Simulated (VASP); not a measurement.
# MgO in VASP: notebook, part 2 of 2

VASP 6.6.1.

## Step 3: Single point, PBE+D3(BJ) (the lower layer alone in the bilayer's cell)

The input, INCAR:

```
SYSTEM = MgO
PREC     = Accurate       ! precision mode
ENCUT    = 520            ! plane-wave cutoff, eV
EDIFF    = 1E-7           ! SCF threshold, eV
ISMEAR   = 0              ! smearing method
SIGMA    = 0.05           ! smearing width, eV
LREAL    = .FALSE.        ! projectors in reciprocal space
LASPH    = .TRUE.         ! aspherical terms in the spheres
NELM     = 100            ! most SCF steps
ALGO     = Fast           ! electronic algorithm
ISIF     = 2              ! what is computed and relaxed
LWAVE    = .FALSE.        ! write WAVECAR
LCHARG   = .TRUE.         ! write CHGCAR
LDIPOL   = .TRUE.       
IDIPOL   = 3            
DIPOL    = 0.5 0.5 0.257
GGA      = PE             ! functional
IVDW     = 12             ! dispersion correction
LELF     = .TRUE.         ! ELF
LVHAR    = .TRUE.       
LVACPOTAV= .TRUE.       
NBANDS   = 11             ! bands
```

The input, KPOINTS:

```
Automatic mesh
0
G
  9 9 1
  0 0 0
```

The input, POSCAR:

```
MgO
1.0
    3.2945171183      0.0000000000      0.0000000000
   -1.6472585592      2.8531355176      0.0000000000
    0.0000000000      0.0000000000     17.5000000000
Mg O
1 1
Direct
    0.3333333333      0.6666666667      0.2571428571
    0.6666666667      0.3333333333      0.2571428571
```

Potentials or basis: VASP PAW PBE potentials, release 64 (Mg, O).

Started as:

```
$ cat potpaw_PBE.64/Mg/POTCAR potpaw_PBE.64/O/POTCAR > POTCAR
$ mpirun -np 1 vasp_std > vasp.out
```

OUTCAR:

```text
SYSTEM = MgO
   PREC = Accurate
   ENCUT = 520
   EDIFF = 1E-7
   ISMEAR = 0
   LREAL = .FALSE.
   LASPH = .TRUE.
   NELM = 100
   ISIF = 2
   GGA = PE
   IVDW = 12
 IVDW          = 12

 ion  position               nearest neighbor table
   1  0.333  0.667  0.257-   2 1.90   2 1.90   2 1.90
   2  0.667  0.333  0.257-   1 1.90   1 1.90   1 1.90

  LATTYP: Found a hexagonal cell.
 ALAT       =     3.2945171183
 C/A-ratio  =     5.3118558416

  Lattice vectors:

 A1 = (   3.2945171183,   0.0000000000,   0.0000000000)
 A2 = (  -1.6472585592,   2.8531355176,   0.0000000000)
 A3 = (   0.0000000000,   0.0000000000,  17.5000000000)

Analysis of symmetry for initial positions (statically):
=====================================================================
 Subroutine PRICEL returns:
 Original cell was already a primitive cell.

 Routine SETGRP: Setting up the symmetry group for a
 hexagonal supercell.

 Subroutine GETGRP returns: Found 12 space group operations
 (whereof  6 operations were pure point group operations)
 out of a pool of 24 trial point group operations.

The static configuration has the point symmetry C_3v.
 The point group associated with its full space group is D_3h.

Analysis of symmetry for dynamics (positions and initial velocities):
=====================================================================
 Subroutine PRICEL returns:
 Original cell was already a primitive cell.

 Routine SETGRP: Setting up the symmetry group for a
 hexagonal supercell.

 Subroutine GETGRP returns: Found 12 space group operations
 (whereof  6 operations were pure point group operations)
 out of a pool of 24 trial point group operations.

The dynamic configuration has the point symmetry C_3v.
 The point group associated with its full space group is D_3h.

 Subroutine INISYM returns: Found 12 space group operations
 (whereof  6 operations are pure point group operations),
 and found     1 'primitive' translations

----------------------------------------------------------------------------------------

                                     Primitive cell
[... 115 lines left out ...]
 NGX is ok and might be reduce to    28
   NGX = 13   NGY = 13   NGZ = 65

 dipolmoment           0.000000      0.000000      0.000225 electrons x Angstroem

 number of electron       7.9999997 magnetization

 dipolmoment           0.000000      0.000000     -0.000000 electrons x Angstroem

 Free energy of the ion-electron system (eV)
  ---------------------------------------------------
  ext. energy  EPLUGINS =         0.00000000
  ---------------------------------------------------
  free energy    TOTEN  =       -10.98160195 eV

  energy without entropy =      -10.98160195  energy(sigma->0) =      -10.98160195

 E-fermi :  -4.3184     XC(G=0):  -2.1280

 val. band max:       -4.5994453507   @ k =   0.3333   0.3333   0.0000
 cond. band min:      -1.2151603459   @ k =   0.0000   0.0000   0.0000
 fundamental gap:      3.3842850047
 Fermi energy:        -4.3183813651

 k-point     1 :       0.0000    0.0000    0.0000
  band No.  band energies     occupation
      1     -19.9471      2.00000
      2      -5.5562      2.00000
      3      -4.9264      2.00000
      4      -4.9264      2.00000
      5      -1.2152      0.00000
      6       0.4437      0.00000
      7       1.0032      0.00000
      8       2.1297      0.00000
      9       2.1556      0.00000
     10       4.4146      0.00000
     11       4.4516      0.00000
[... 141 lines left out ...]
 k-point    12 :       0.3333    0.3333    0.0000
  band No.  band energies     occupation
      1     -19.4841      2.00000
      2      -6.2809      2.00000
      3      -6.1900      2.00000
      4      -4.5994      2.00000
      5       4.0651      0.00000
      6       4.4227      0.00000
      7       4.5732      0.00000
      8       4.8618      0.00000
      9       5.8151      0.00000
     10       6.4982      0.00000
     11       7.0311      0.00000

------------------------ aborting loop because EDIFF is reached ----------------------------------------

 Edisp (eV)   -0.16066

 E8    (eV) :    -0.0669

  FORCE on cell =-STRESS in cart. coord.  units (eV):
  Direction    XX          YY          ZZ          XY          YZ          ZX
  --------------------------------------------------------------------------------------
  -------------------------------------------------------------------------------------
  Total      -0.04022    -0.04022    -0.02269     0.00000     0.00000     0.00000
  in kB      -0.39176    -0.39176    -0.22104     0.00000     0.00000     0.00000
  external pressure =       -0.33 kB  Pullay stress =        0.00 kB

 VOLUME and BASIS-vectors are now :
 -----------------------------------------------------------------------------
  energy-cutoff  :      520.00
  volume of cell :      164.49
      direct lattice vectors                 reciprocal lattice vectors
     3.294517118  0.000000000  0.000000000     0.303534620  0.175245794  0.000000000
    -1.647258559  2.853135518  0.000000000     0.000000000  0.350491589  0.000000000
     0.000000000  0.000000000 17.500000000     0.000000000  0.000000000  0.057142857

 POSITION                                       TOTAL-FORCE (eV/Angst)
 -----------------------------------------------------------------------------------
     -0.00000      1.90209      4.50000        -0.000000      0.000000      0.000000
      1.64726      0.95105      4.50000         0.000000     -0.000000     -0.000000
 -----------------------------------------------------------------------------------
    total drift:                               -0.000002      0.000001     -0.000002

  FREE ENERGIE OF THE ION-ELECTRON SYSTEM (eV)
  ---------------------------------------------------
  free  energy   TOTEN  =       -11.1422664375 eV

  energy  without entropy=      -11.1422664375  energy(sigma->0) =      -11.14226644

 vacuum level on the upper side and lower side of the slab         0.944         0.944
```

OSZICAR:

```text
N       E                     dE             d eps       ncg     rms          rms(c)
DAV:   1     0.634084411653E+02    0.63408E+02   -0.26423E+03   264   0.484E+02
DAV:   2    -0.445969945742E+01   -0.67868E+02   -0.60290E+02   402   0.113E+02
DAV:   3    -0.141996223495E+02   -0.97399E+01   -0.97256E+01   321   0.556E+01
[... 16 lines left out ...]
RMM:  20    -0.109816014178E+02   -0.40002E-05   -0.50865E-06   370   0.142E-02    0.253E-03
RMM:  21    -0.109816016861E+02   -0.26832E-06   -0.37802E-07   353   0.384E-03    0.161E-04
RMM:  22    -0.109816018170E+02   -0.13089E-06   -0.10718E-07   283   0.198E-03    0.627E-04
RMM:  23    -0.109816019305E+02   -0.11353E-06   -0.40584E-08   311   0.125E-03    0.154E-04
RMM:  24    -0.109816019500E+02   -0.19478E-07   -0.26139E-09   285   0.363E-04
   1 F= -.11142266E+02 E0= -.11142266E+02  d E =-.131755E-16
```

stdout:

```text
POSCAR found type information on POSCAR MgO
 POSCAR found :  2 types and       2 ions
 scaLAPACK will be used
 LDA part: xc-table for (Slater+PW92), standard interpolation
 POSCAR, INCAR and KPOINTS ok, starting setup
 FFT: planning ... GRIDC
 FFT: planning ... GRID_SOFT
 FFT: planning ... GRID
 WAVECAR not read
 entering main loop
 -----------------------------------------------------------------------------
|                                                                             |
|           W    W    AA    RRRRR   N    N  II  N    N   GGGG   !!!           |
|           W    W   A  A   R    R  NN   N  II  NN   N  G    G  !!!           |
|           W    W  A    A  R    R  N N  N  II  N N  N  G       !!!           |
|           W WW W  AAAAAA  RRRRR   N  N N  II  N  N N  G  GGG   !            |
|           WW  WW  A    A  R   R   N   NN  II  N   NN  G    G                |
|           W    W  A    A  R    R  N    N  II  N    N   GGGG   !!!           |
|                                                                             |
|     Did not find any points to average over, which means that no vacuum     |
|     field-free region was found. Please increase the size of  your cell     |
|     in the dimension of the dipole correction to obtain accurate            |
|     workfunction values.                                                    |
|                                                                             |
 -----------------------------------------------------------------------------
```

Wall time 52 s (1 thread of AMD EPYC 7R13 (Zen 3), shared host); peak memory 0.29 GiB.

What came out:

* Free energy: -11.1423 eV
* Band gap on the k mesh: 3.38 eV, indirect (least direct gap 3.71 eV)
* Dispersion energy per atom: -0.080 eV
* Ionisation potential of the upper face: 5.54 eV

## Step 4: Single point, PBE+D3(BJ) (the clean substrate in the cell of the map)

The input, INCAR:

```
  PREC = Accurate
  ENCUT = 520
  EDIFF = 1E-7
  ISMEAR = 0
  SIGMA = 0.05
  LREAL = F
  LASPH = T
  NELM = 100
  ALGO = Normal
  ISIF = 2
  LWAVE = F
  LCHARG = T
  LDIPOL = T
  IDIPOL = 3
  DIPOL = 0.5 0.5 0.258
  GGA = PE
  IVDW = 12
  LELF = T
  LVHAR = T
  LVACPOTAV = T
  NBANDS = 11
```

The input, KPOINTS:

```
Automatic mesh
0
Gamma
  9 9 1
```

The input, POSCAR:

```
MgO
1.0
    3.2945171172      0.0000000000      0.0000000000
   -1.6472585586      2.8531355167      0.0000000000
    0.0000000000      0.0000000000     15.5000000000
Mg O
1 1
Direct
    0.3333333333      0.6666666667      0.2580645161
    0.6666666667      0.3333333333      0.2580645161
```

Started as:

```
$ cat potpaw_PBE.64/Mg/POTCAR potpaw_PBE.64/O/POTCAR > POTCAR
$ mpirun -np 1 vasp_std > vasp.out
```

It took 34 s on 1 thread of Intel Xeon Platinum 8259CL at 2.50GHz (Skylake/Cascade Lake), shared host; peak memory 0.29 GiB.

The run converged. Its results:

```yaml
Free_energy: -11.1425 eV
Band_gap_on_the_k_mesh: 3.38 eV, indirect (least direct gap 3.71 eV)
Dispersion_energy_per_atom: -0.080 eV
Ionisation_potential_of_the_upper_face: 5.54 eV
```

Levels at points of the mesh, in eV from the valence-band top:
| k point | band 2 | band 3 | band 4 | band 5 | band 6 | band 7 |
| --- | --- | --- | --- | --- | --- | --- |
| (0.00, 0.00, 0.00) | -0.96 | -0.33 | -0.33 | 3.38 | 5.07 | 5.63 |

## Step 5: Overview

| cell | smearing | gap on the mesh (eV) |
| --- | --- | --- |
| as given | gaussian 0.02 eV | 3.38 |
| the lower layer alone in the bilayer's cell | gaussian 0.05 eV | 3.38 |
| the clean substrate in the cell of the map | gaussian 0.05 eV | 3.38 |

Alike in all rows: task single point; level PBE+D3(BJ); potentials or basis VASP PAW PBE potentials, release 64 (Mg, O); no spin polarisation; k mesh 9 × 9 × 1; cutoff (eV) 520.

Absolute energies hang on the potentials; compare differences alone.
